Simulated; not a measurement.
Rb2CO3 with one atom moved — ⁸⁷Rb nuclear quadrupole resonance

Cell: a COD entry, relaxed with PBE at fixed cell and then changed (atom 3 (Rb) moved by 0.05 Å).

```
Rb C O
1.0
     5.87450    0.00000    0.00000
     0.00000   10.12900    0.00000
    -0.92749    0.00000    7.24815
Rb C O
8 4 12
Direct
  0.26125 0.77053 0.52844
  0.73875 0.27053 0.97156
  0.74008 0.23380 0.47481
  0.26125 0.72947 0.02844
  0.24142 0.41782 0.69658
  0.75858 0.91782 0.80342
  0.75858 0.58218 0.30342
  0.24142 0.08218 0.19658
  0.24748 0.41729 0.25473
  0.75252 0.91729 0.24527
  0.75252 0.58271 0.74527
  0.24748 0.08271 0.75473
  0.06533 0.34836 0.27517
  0.93467 0.84836 0.22483
  0.93467 0.65164 0.72483
  0.06533 0.15164 0.77517
  0.26191 0.53887 0.31348
  0.73809 0.03887 0.18652
  0.73809 0.46113 0.68652
  0.26191 0.96113 0.81348
  0.41433 0.36505 0.17910
  0.58567 0.86505 0.32090
  0.58567 0.63495 0.82090
  0.41433 0.13495 0.67910
```

Sites (sets of like atoms) are named by element and the number of their first atom in this list.

Computed with an electronic-structure code: DFT, PBE, plane waves and PAW, scalar-relativistic, 420 eV cutoff, Γ-centred 4×2×3 k-points, Fermi–Dirac smearing 0.02 eV.

⁸⁷Rb: I = 3/2, Q = 133.5 mb (year-2017 value). Static lattice, zero field.

(1) Predict the zero-field ⁸⁷Rb lines of each site.

(2) And for ⁸⁵Rb (I = 5/2, Q = 276.0 mb) on Rb7?

Results:

(1) For I = 3/2 there is one line, ν = (|C_Q|/2)(1 + η²/3)^½.

```json
{"site": "Rb1", "atoms": "1", "V_zz (10²¹ V/m²)": "2.79", "C_Q (MHz)": "9.00", "η": "0.72", "line frequencies (MHz)": "4.88"}
{"site": "Rb2", "atoms": "2", "V_zz (10²¹ V/m²)": "2.79", "C_Q (MHz)": "9.00", "η": "0.71", "line frequencies (MHz)": "4.86"}
{"site": "Rb3", "atoms": "3", "V_zz (10²¹ V/m²)": "2.61", "C_Q (MHz)": "8.42", "η": "0.71", "line frequencies (MHz)": "4.55"}
{"site": "Rb4", "atoms": "4", "V_zz (10²¹ V/m²)": "2.78", "C_Q (MHz)": "8.99", "η": "0.73", "line frequencies (MHz)": "4.87"}
{"site": "Rb5", "atoms": "5", "V_zz (10²¹ V/m²)": "6.10", "C_Q (MHz)": "19.7", "η": "0.28", "line frequencies (MHz)": "9.97"}
{"site": "Rb6", "atoms": "6", "V_zz (10²¹ V/m²)": "6.07", "C_Q (MHz)": "19.6", "η": "0.30", "line frequencies (MHz)": "9.94"}
{"site": "Rb7", "atoms": "7", "V_zz (10²¹ V/m²)": "6.15", "C_Q (MHz)": "19.8", "η": "0.29", "line frequencies (MHz)": "10.1"}
{"site": "Rb8", "atoms": "8", "V_zz (10²¹ V/m²)": "6.15", "C_Q (MHz)": "19.8", "η": "0.29", "line frequencies (MHz)": "10.1"}
```

(2) C_Q scales with Q to 41.0 MHz, with lines at 6.70, 12.1 MHz.

Without spin–orbit coupling (the program notes it for Rb) the gradients can shift by some per cent, and by up to a factor of two, as the program warns.

Timing: the run behind this (24 atoms in its input) took 28 s of wall time on 4 threads of Arm Neoverse V1. Launch command: `dft run input.yaml --threads 4 --pin off --max-ram 8192MiB --backend cpu --events-out ev --progress --plain --runs-dir out`. The host was shared with other jobs. The program was a development build.
